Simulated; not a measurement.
Input

```yaml
crystal:
  lattice:
    - [3.7331033875, 0.0, 0.0]
    - [-1.8665516937, 3.2329623685, 0.0]
    - [0.0, 0.0, 5.9523038068]
  atoms:
    - { symbol: Er, position: [0.3333333333, 0.6666666667, 0.25], spin: 2.409, spin_axis: [0, 0, 1] }
    - { symbol: Er, position: [0.6666666667, 0.3333333333, 0.75], spin: 2.409, spin_axis: [0, 0, 1] }
hamiltonian:
  xc: blyp
  pseudopotentials:
    kind: paw_fr
    paw:
      Er: "pseudopotentials/Er.paw"
basis:
  ecutwfc: 420
  fft_grid_basis: typed
kpoints:
  mp_grid: { grid: [10, 10, 6], shift: [0, 0, 0] }
magnetization:
  noncollinear: true
  spin_orbit: true
scf:
  occupations: { method: fermi_dirac, width: 0.05 }
```

Output

```
band count auto-derived: 60 (N_el = 44.0; filled up to band 44; 54 by the electrons, moments and atoms)
Engine: dft, x86_64-unknown-linux-gnu
Pseudopotentials: kind: paw_fr
Pseudopotential: Er, paw_fr, valence charge 22, recommended cutoff 420 eV (normal) 
Functional definition: BLYP
  parameter beta = 0.0042
  parameter a = 0.04918
  parameter b = 0.132
  parameter c = 0.2533
  parameter d = 0.349
  exchange = b88_x(beta = beta)
  correlation = lyp_c(a = a, b = b, c = c, d = d)
Crystal: 2 atoms, lattice volume = 71.838 Å³
Basis set: ecut = 420 eV, 1411 PW (Γ), exchange–correlation on 50×50×80 points (8 copies of the dense FFT grid, shifted against one another)
Bands: 60, of which v1, the nominal top of the filled ones, is band 44 counted from 1 (43 counted from 0)
Symmetry: 12 space group operations + 12 with time reversal
Magnetic group: BNS 194.270 (UNI 1500), of the structure as read, at distance tolerance 4.2e-5 Å
k-points: 56 of 600 (time reversal used)
Projection manifold: j_resolved (fully-relativistic pseudo-atomic orbitals)
Non-local potential: Er, projectors of the file, l = 0: 3, l = 1: 4, l = 2: 4, l = 3: 6
PAW form: soft (Blöchl's): semilocal exchange-correlation on the pseudo side does not see the compensation charge
PAW frozen core: Er, regenerated for the run's functional, and the local potential with it (the file was generated under x = pbe(κ = 0.804, μ = 0.2195149727645171), c = pbe(β = 0.06672455060314922))
PAW one-centre angular grid: Er, 590 points (default); XC on its mesh's 2855 points in the sphere
Initial density: superposition of atomic densities (chi_scale 0.1, normalization cell)
Starting moments: Σ|m| = 4.818 μB on 2 of 2 sites
Initial wavefunctions: pseudopotential atomic-orbital guess
Functional: x = b88, c = lyp
iter 1 solved again at ethr=1.01e-3 eV; its pass at ethr=3.10e-3 eV (dr2=4.45e-1 eV) is discarded
SCF iter   1: F=—  HF=-24247.518137 eV  |F-HF|=—  |Δ(HF+E_count)|=         —  Δρ=1.11e-1  dr2=1.28e-1  dr2_m=2.11e0  ethr=1.01e-3  |M|=4.82e0 ∫|m|=4.84e0 μB  |m|>n=0.0e0 m-floor=0.0e0 τ_xc=3.5e-20  β_m=0.30  ⟨swp⟩=2.0  Hψ=21211  notcnv=0
...
SCF converged after 52 iterations
Stability not checked: this state was not tested for a lower state beside it, because this non-collinear magnet's GGA is evaluated by the locally collinear projection, under which the energy is not smooth in the magnetisation (locally_collinear_gga; see scf.lower_state_search)
Magnetization: |M| = 4.4264 μB,  M = (-0.0000, -0.0000, +4.4264) μB
Absolute magnetization: 4.6969 μB (∫|m|, with the PAW one-centre terms)
  site 0: m = (-0.0000, -0.0000, +2.2347) μB, |m| = 2.2347 μB  (R = 1.52 Å)
  site 1: m = (-0.0000, -0.0000, +2.2347) μB, |m| = 2.2347 μB  (R = 1.52 Å)
Free energy (F): -24248.327248 eV
Harris-Foulkes:  -24248.327240 eV  (|F-HF|=8.00e-6)
Internal energy: -24248.202259 eV  (E = F + TS)
E sigma→0 (E₀):  -24248.264753 eV
Entropy (-TS):   -0.124989 eV (-62.495 meV/atom)
Fermi energy:    11.153853 eV
--- Per-component energies (eV) ---
  E_band       = -36.790072
  E_kinetic    = 747.331639
  E_local      = -9626.820592  (includes V_loc(G=0)·N_el)
  E_nonlocal   = 1352.790793
  E_hartree    = 4104.941496
  E_xc         = -380.371532
  E_vxc        = -442.787382  (∫ρ·V_xc dr)
  E_paw        = -14346.067473  (= ΣΔE_a)
  E_vpaw       = -277.190914  (= ΣTr[D̂ρ^β])
  E_aug_tail   = 0.000001  (compensation charges beyond the density's cutoff)
  E_ewald      = -6100.131143
  E_core_change = 0.124553  (= ΣΔE_core)
  E_smearing   = -0.124989  (= −TS)
  E_closure    = 0.000000  (closes the sum)
  Σ components = -24248.327248   (vs F -24248.327248, Δ=0.00e0)
--- Band table (eV; the first three rows and the last of 56) ---
  k-point 0: bands = ["-38.4495", "-38.4241", "-37.5089", "-37.4812", "-16.3686", "-16.2648", "-16.1267", "-15.9916", "-11.0203", "-10.9066", "-10.8339", "-10.7992", "-10.6887", "-10.4043", "-10.2858", "-10.2083", "6.2166", "6.2626", "8.1717", "8.2297", "8.4289", "8.4435", "8.4492", "8.4512", "8.7652", "8.8048", "9.0828", "9.1152", "9.1245", "9.1357", "9.3140", "9.3704", "9.5354", "9.5541", "10.0279", "10.0812", "10.3049", "10.3147", "10.3726", "10.4269", "10.7074", "10.7260", "11.1708", "11.1937", "11.2222", "11.2521", "11.3754", "11.3881", "11.8770", "12.1162", "13.2582", "13.4168", "13.4767", "13.4903", "13.6366", "13.6992", "13.8220", "13.9805", "14.0880", "14.2550"]
  k-point 1: bands = ["-38.4478", "-38.4259", "-37.5070", "-37.4831", "-16.3616", "-16.2717", "-16.1176", "-16.0006", "-10.9995", "-10.9017", "-10.8388", "-10.7743", "-10.7123", "-10.4325", "-10.2806", "-10.2135", "6.3875", "6.4352", "8.1740", "8.2234", "8.4301", "8.4428", "8.4502", "8.4519", "8.7671", "8.8013", "9.0831", "9.0861", "9.1107", "9.1225", "9.1364", "9.1417", "9.5360", "9.5435", "10.0313", "10.0778", "10.3058", "10.3110", "10.3762", "10.4227", "10.7109", "10.7288", "11.1723", "11.1788", "11.2261", "11.2537", "11.3659", "11.3856", "11.8652", "12.1302", "13.1888", "13.3008", "13.3452", "13.3790", "13.5489", "13.5512", "13.6981", "13.8637", "13.9358", "14.1017"]
  k-point 2: bands = ["-38.4432", "-38.4305", "-37.5020", "-37.4882", "-16.3425", "-16.2906", "-16.0928", "-16.0252", "-10.9415", "-10.8885", "-10.8522", "-10.7759", "-10.7053", "-10.5081", "-10.2665", "-10.2278", "6.8762", "6.9282", "8.1811", "8.2082", "8.4141", "8.4333", "8.4406", "8.4524", "8.4693", "8.4828", "8.7730", "8.7924", "9.0950", "9.1163", "9.1258", "9.1365", "9.5375", "9.5394", "10.0410", "10.0681", "10.3075", "10.3084", "10.3859", "10.4122", "10.7199", "10.7321", "11.1682", "11.1749", "11.2366", "11.2545", "11.3597", "11.3779", "12.0070", "12.2841", "12.8832", "13.1144", "13.1318", "13.2858", "13.3169", "13.4369", "13.4656", "13.6003", "13.6356", "13.7967"]
  k-point 55: bands = ["-38.4220", "-38.4220", "-37.4788", "-37.4788", "-16.3933", "-16.3913", "-16.1212", "-16.1195", "-11.1546", "-11.1001", "-10.9176", "-10.8645", "-10.7105", "-10.6331", "-10.4910", "-10.4162", "8.2294", "8.2297", "8.4300", "8.4407", "8.4666", "8.4681", "8.7545", "8.7635", "9.0675", "9.0801", "9.1115", "9.1290", "9.5108", "9.5151", "10.0096", "10.0241", "10.2319", "10.2354", "10.3286", "10.3563", "10.5281", "10.5422", "10.6048", "10.6777", "10.7345", "10.8724", "11.1888", "11.2002", "11.2282", "11.2460", "11.3404", "11.3569", "11.3964", "11.4382", "11.6525", "11.7120", "11.7256", "11.9118", "11.9425", "12.0939", "14.1793", "14.3343", "14.3775", "14.5147"]
```

Open f shells have many self-consistent states, so the state found may not be the lowest.

The run behind this (2 atoms in its input) took 1.8 min on 4 threads (processor not recorded). The program was a development build.
